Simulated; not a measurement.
Computed with DFT PBE, scalar-relativistic, plane waves, PAW. All cells share a 420 eV cutoff and Γ-centred k meshes spaced at most about 0.3 Å⁻¹ (about 0.25 or finer for metals, 2π included). No spin polarisation.

Temperature and zero-point effects are left out.

Two forms of CaTl4O3 were relaxed alike.

A.

```yaml
crystal:
  lattice:
    - [1.77265, 1.02344, 16.29071]
    - [-1.77265, 1.02344, 16.29071]
    - [0.00000, -2.04688, 16.29071]
  atoms:
    - { symbol: Ca, position: [0.50000, 0.50000, 0.50000] }
    - { symbol: Tl, position: [0.10762, 0.10762, 0.10762] }
    - { symbol: Tl, position: [0.89238, 0.89238, 0.89238] }
    - { symbol: Tl, position: [0.30183, 0.30183, 0.30183] }
    - { symbol: Tl, position: [0.69817, 0.69817, 0.69817] }
    - { symbol: O, position: [0.19305, 0.19305, 0.19305] }
    - { symbol: O, position: [0.80695, 0.80695, 0.80695] }
    - { symbol: O, position: [0.00000, 0.00000, 0.00000] }
```

B.

```yaml
crystal:
  lattice:
    - [8.11050, 0.00000, 0.00000]
    - [-4.05525, 7.02390, 0.00000]
    - [0.00000, 0.00000, 3.72673]
  atoms:
    - { symbol: Ca, position: [0.66667, 0.33333, 0.00000] }
    - { symbol: Tl, position: [0.20515, 0.26089, 0.50000] }
    - { symbol: Tl, position: [0.73911, 0.94426, 0.50000] }
    - { symbol: Tl, position: [0.05574, 0.79485, 0.50000] }
    - { symbol: Tl, position: [0.33333, 0.66667, 0.00000] }
    - { symbol: O, position: [0.63903, 0.05152, 0.00000] }
    - { symbol: O, position: [0.94848, 0.58751, 0.00000] }
    - { symbol: O, position: [0.41249, 0.36097, 0.00000] }
```

Question: Which is lower in energy, and by how much?

Answer: A is lower, by 295 meV/atom. A has space group R-3m (No. 166), 22.2 Å³/atom and a gap of 0.96 eV on its mesh; B has space group P-6 (No. 174), 26.5 Å³/atom and no gap. Counting O atoms around Ca and Tl (those within 1.25 times the shortest such distance or 1.15 times the sum of covalent radii; the shortest distance is added where it is long for a bond; a slash parts the counts of unlike sites), A has Ca 6, Tl 3 from 2.6 Å and B has Ca 3, Tl 2/3 from 2.9 Å. Both come from invented guesses.

Weakly bound directions are ill-defined at this level, which has no dispersion term (R-3m), and this can change margins and order among such cells. Spin–orbit coupling, which can matter for Tl, is left out. Kohn–Sham gaps at this level usually fall short of measured ones. The missing spin–orbit coupling can work the other way here. The zero gap of P-6 may come from the functional, which often closes small gaps. Cells relaxed within their symmetry can be saddle points.
